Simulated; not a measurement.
**La₆N under compression: one row to predict**

The cell was found from a proposed guess, not taken from experiment.

The calculation used an electronic-structure code, DFT PBE, scalar-relativistic, plane waves, PAW. The final run on the 7-atom cell used 420 eV, a Γ-centred 12×12×2 mesh, 0.10 eV smearing and no spin polarisation.

```cif
data_structure
_symmetry_space_group_name_H-M 'P-3m1'
_symmetry_Int_Tables_number 164
_cell_length_a 3.7132
_cell_length_b 3.7132
_cell_length_c 18.9096
_cell_angle_alpha 90.000
_cell_angle_beta 90.000
_cell_angle_gamma 120.000
_cell_volume 225.79
loop_
_atom_site_label
_atom_site_type_symbol
_atom_site_symmetry_multiplicity
_atom_site_Wyckoff_symbol
_atom_site_fract_x
_atom_site_fract_y
_atom_site_fract_z
_atom_site_occupancy
La1 La 2 d 0.33333 0.66667 0.41791 1
La2 La 2 d 0.33333 0.66667 0.07482 1
La3 La 2 c 0.00000 0.00000 0.73831 1
N1 N 1 a 0.00000 0.00000 0.00000 1
```

The cell was set to several volumes, with shape and atoms relaxed at each where symmetry leaves them free. Pressure is positive in compression, and energies count from the lowest row. No row has a gap on its mesh.

```tsv
row	V (Å³/atom)	P (GPa)	ΔE (meV/atom)
1	28.385	4.77	53.3
2	29.352	?	?
3	30.320	2.12	12.3
4	31.288	1.01	3.0
5	32.255	0.03	0.0
6	33.223	-0.85	2.7
7	34.191	-1.63	10.3
8	35.481	-2.54	27.3
```

Question: Find B = −V·ΔP/ΔV from rows 4 and 6 and from rows 1 and 3, and from the two its slope B′ and its value B0 at zero pressure.

Answer: Rows 4 and 6 give −(31.288 + 33.223)/2 × (-0.85 − (1.01))/(33.223 − 31.288) = 31.0 GPa at a mean pressure of 0.08 GPa. Rows 1 and 3 give −(28.385 + 30.320)/2 × (2.12 − (4.77))/(30.320 − 28.385) = 40.2 GPa at a mean pressure of 3.44 GPa. So B′ = (40.2 − 31.0)/(3.44 − (0.08)) = 2.74 and B0 = 31.0 − 2.74 × (0.08) = 30.8 GPa. A third-order Birch–Murnaghan fit to all the energies gives B0 = 31.0 GPa and B′ = 3.0.

Question: Estimate the pressure and energy of row 2.

Answer: From row 5, V0 = 32.255 × (1 + (0.03)/30.8) = 32.286 Å³/atom. Murnaghan's form P = (B0/B′)·[(V0/V)^B′ − 1] gives (30.8/2.74) × [(32.286/29.352)^2.74 − 1] = 3.35 GPa; the computed pressure is 3.37 GPa, so the estimate is off by -0.02 GPa. The work of compression from row 3, with the mean of the two pressures, gives ΔE = 12.3 + (3.35 + 2.12)/2 × (30.320 − 29.352)/160.2 × 1000 = 28.8 meV/atom (1 eV/Å³ = 160.2 GPa); the computed value is 28.8 meV/atom.

The cell is a metal run without spin; a magnetic state may lie lower. All volumes keep the k mesh of the relaxed cell. A later test with randomly moved atoms came back to the same energy, though modes that don't fit the test's cell weren't probed.

Wall-clock times with 7 atoms in the input, where recorded: PBE cell relaxation (2 runs), 69 s to 6.7 min each; PBE fixed-volume relaxation (7 runs), 3.9 to 4.9 min each. They ran on one thread of Intel Xeon at 2.5 GHz (Skylake/Cascade Lake). Launch command: `dft run input.yaml --threads 1 --pin off --max-ram 2560MiB --backend cpu --events-out ev --progress --plain --runs-dir out`. The times give a sense of scale, and aren't a controlled comparison. The hosts were shared with other jobs. The program was a development build.
